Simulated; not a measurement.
# NaSbSe2 (ordering on rocksalt): the band gap by level of theory

All numbers come from an electronic-structure code. Non-magnetic throughout. Whether this structure exists isn't addressed.

NaSbSe2, ordered on the rocksalt lattice (P4/mmm) with 4 atoms a cell, relaxed with r2SCAN. Space group P4/mmm (No. 123), tetragonal; conventional cell a = 4.150 Å, c = 5.658 Å, 24.37 Å³ an atom. Na is surrounded by 6 Se at 2.83–2.93 Å; Se is surrounded by 2 Na at 2.83 Å and 4 Sb at 2.93 Å; Sb is surrounded by 6 Se at 2.83–2.93 Å; Se is surrounded by 2 Sb at 2.83 Å and 4 Na at 2.93 Å.

Relaxed lattice by functional, symmetry kept:

| functional | k mesh | a (Å) | c (Å) | volume (Å³/atom) |
| --- | --- | --- | --- | --- |
| PBE | 6×6×4 | 4.184 | 5.706 | 24.98 |
| r2SCAN | 6×6×4 | 4.150 | 5.658 | 24.37 |
| PBEsol | 6×6×4 | 4.117 | 5.627 | 23.85 |
| LDA | 6×6×4 | 4.074 | 5.577 | 23.14 |
| HSE06 | 4×4×4 | 4.142 | 5.637 | 24.17 |

Band edges at fixed r2SCAN geometry:
```csv
level,k mesh,gap (eV),kind,edges,least direct gap (eV),rough cost
LDA,6×6×4,none (overlap 0.30),–,–,–,7 core-seconds
PBE,6×6×4,none (overlap 0.31),–,–,–,10 core-seconds
PBE+SOC,6×6×4,none (overlap 0.12),–,–,–,50 core-seconds
r2SCAN,6×6×4,none (overlap 0.29),–,–,–,17 core-seconds
HSE06,4×4×4,none (overlap 0.38),–,–,–,2.9 core-minutes
```
All runs use a smearing of 0.02 eV.
Wave cutoffs: 420 eV, 500 eV (r2SCAN).
Points off the special ones are mesh points or PBE's searched band edges, reused at the other levels. Set aside, since their points miss a band edge that the other levels read or their mesh is too coarse: PBE0.
Costs come from shared machines and give only the order; PBE's includes the band path. The runs had 2 threads of Arm Neoverse V2 (shared host).

HSE06 gives no gap: the lowest nominally empty band dips 0.38 eV below the top of the last filled one (its bottom at X–R (0.80 of the way from X), the top at A–Z (0.60 of the way from A)), so the cell is a metal or semimetal at this level. (Only one starting filling was tried, which a hybrid may keep.) With PBE+SOC the bands overlap by 0.12 eV (counted from 1, band 56 peaks at A–Z (0.60 of the way from A) and band 57 bottoms out at X–R (0.80 of the way from X)): no gap.

No level opens a gap.

Only the levels marked +SOC include spin-orbit coupling.

The meshes of the hybrids are coarse, so their gaps aren't converged to the digits shown.
